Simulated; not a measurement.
Level of theory: DFT PBE, scalar-relativistic, plane waves, PAW. All cells share a 420 eV cutoff and Γ-centred k meshes spaced at most about 0.3 Å⁻¹ (about 0.25 or finer for metals, 2π included). No spin polarisation.

All energies are static (0 K, no zero-point motion).

Question: Which of these relaxed structures of LaBe is the lowest in energy?
A. Space group Pm-3m (No. 221), cubic, a = 3.599 Å. La has 8 Be at 3.12 Å and 6 La at 3.60 Å; Be has 8 La at 3.12 Å and 6 Be at 3.60 Å.
B. Space group R-3m (No. 166), trigonal, a = 3.674 Å, c = 24.783 Å. La has 4 Be at 3.04–3.09 Å and 9 La at 3.66–3.67 Å; Be is surrounded by 3 Be at 2.27 Å and 4 La at 3.04–3.09 Å.
C. Space group Fm-3m (No. 225), cubic, a = 6.064 Å. Around La lie 6 Be at 3.03 Å and 12 La at 4.29 Å; Be has 6 La at 3.03 Å.

Answer: A. The next of these, B, lies 257 meV/atom higher. Forms: A caesium chloride type, Pm-3m; B R-3m; C rock salt type, Fm-3m. Counting all near atoms (those within 1.25 times the shortest distance at each site; a plus sign parts nearer from farther groups): A has La 8+6, Be 8+6; B has La 4+9, Be 3; C has La 6, Be 6. All come from invented guesses. Shaken at random and relaxed again, A came back. The lowest form computed isn't among them: it has space group P6_3/mmc (No. 194), 22.9 Å³/atom and lies 130 meV/atom below the best shown. Even the lowest of the cells shown lies +0.24 eV/atom against the elements.

Cells without such a test can be saddle points. Some candidate types were left out of the draw beforehand, so a known form may be missing.
